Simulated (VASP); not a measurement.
Write the native input for VASP 6.6.1 that does the following.

```yaml
Task: density of states
Functional: PBE
Potentials_or_basis: VASP PAW PBE potentials, release 64 (Ti_sv, C)
Cutoff: 520 eV
k_mesh: 6 × 6 × 6
Occupations: gaussian, width 0.1 eV
Spin: no spin polarisation
k_mesh_for_the_DOS: 9 × 9 × 9
Occupations_for_the_DOS: tetrahedron
Further_INCAR_settings: ALGO = Normal; EDIFF = 1e-07
```

Ti2C:

```xyz
12
Lattice="0.0000 4.3186 4.3186 4.3186 0.0000 4.3186 4.3186 4.3186 0.0000" Properties=species:S:1:pos:R:3 pbc="T T T"
Ti    3.2924    3.2924    3.2924
Ti    5.3449    3.2924    5.3449
Ti    5.3449    5.3449    3.2924
Ti    5.4517    5.4517    7.5042
Ti    5.4517    7.5042    5.4517
Ti    3.2924    5.3449    5.3449
Ti    7.5042    7.5042    7.5042
Ti    7.5042    5.4517    5.4517
C     3.2390    5.3983    3.2390
C     3.2390    3.2390    5.3983
C     5.3983    3.2390    3.2390
C     5.3983    5.3983    5.3983
```

The cell was built by a generator and needn't be a form met in nature.

One way to write it, as run:

POSCAR

```
Ti2C                                    
1.0
   -0.0000000000      4.3186096616      4.3186096616
    4.3186096616      0.0000000000      4.3186096616
    4.3186096616      4.3186096616      0.0000000000
  Ti              C             
     8     4
Direct
     0.3811835242292747    0.3811835242292747    0.3811835242292747
     0.3811835242292747    0.8564494173121679    0.3811835242292747
     0.3811835242292747    0.3811835242292747    0.8564494173121679
     0.8688164757707253    0.8688164757707253    0.3935505826878321
     0.8688164757707253    0.3935505826878321    0.8688164757707253
     0.8564494173121679    0.3811835242292747    0.3811835242292747
     0.8688164757707253    0.8688164757707253    0.8688164757707253
     0.3935505826878321    0.8688164757707253    0.8688164757707253
     0.6250000000000000    0.1250000000000000    0.6250000000000000
     0.6250000000000000    0.6250000000000000    0.1250000000000000
     0.1250000000000000    0.6250000000000000    0.6250000000000000
     0.6250000000000000    0.6250000000000000    0.6250000000000000
```

INCAR.step1

```
SYSTEM = Ti2C
ALGO     = Normal         ! electronic algorithm
EDIFF    = 1E-7           ! SCF threshold, eV
ENCUT    = 520            ! plane-wave cutoff, eV
GGA      = PE             ! functional
ISIF     = 2              ! what is computed and relaxed
ISMEAR   = 0              ! smearing method
KPAR     = 4            
LASPH    = .TRUE.         ! aspherical terms in the spheres
LCHARG   = .TRUE.         ! write CHGCAR
LMAXMIX  = 4              ! l up to which the mixer works
LREAL    = .FALSE.        ! projectors in reciprocal space
LWAVE    = .FALSE.        ! write WAVECAR
NELM     = 80             ! most SCF steps
PREC     = Accurate       ! precision mode
SIGMA    = 0.1            ! smearing width, eV
```

KPOINTS.step1

```
k-points
0
G
  6 6 6
  0 0 0
```

INCAR.step2

```
SYSTEM = Ti2C
ALGO     = Normal         ! electronic algorithm
EDIFF    = 1E-7           ! SCF threshold, eV
ENCUT    = 520            ! plane-wave cutoff, eV
GGA      = PE             ! functional
ICHARG   = 11             ! starting density
ISIF     = 2              ! what is computed and relaxed
ISMEAR   = -5             ! smearing method
KPAR     = 4            
LASPH    = .TRUE.         ! aspherical terms in the spheres
LCHARG   = .FALSE.        ! write CHGCAR
LMAXMIX  = 4              ! l up to which the mixer works
LORBIT   = 11             ! projections on sites
LREAL    = .FALSE.        ! projectors in reciprocal space
LWAVE    = .FALSE.        ! write WAVECAR
NEDOS    = 1001           ! points of the DOS
NELM     = 80             ! most SCF steps
PREC     = Accurate       ! precision mode
SIGMA    = 0.1            ! smearing width, eV
```

KPOINTS.step2

```
k-points
0
G
  9 9 9
  0 0 0
```

Potentials or basis: VASP PAW PBE potentials, release 64 (Ti_sv, C).

Run with:

```bash
$ cat potpaw_PBE.64/Ti_sv/POTCAR potpaw_PBE.64/C/POTCAR > POTCAR
$ cp INCAR.step1 INCAR
$ cp KPOINTS.step1 KPOINTS
$ mpirun -np 4 vasp_std > vasp.out
$ cp INCAR.step2 INCAR
$ cp KPOINTS.step2 KPOINTS
$ mpirun -np 4 vasp_std > vasp.out
```

Results of the run:

```
Valence electrons inside the program's atomic spheres : Ti 10.31; C 2.45
```

It took 2 min on 4 MPI ranks on AMD EPYC 9R45 96-Core Processor (Zen 5), on a shared host, peak memory 0.43 GiB a rank.
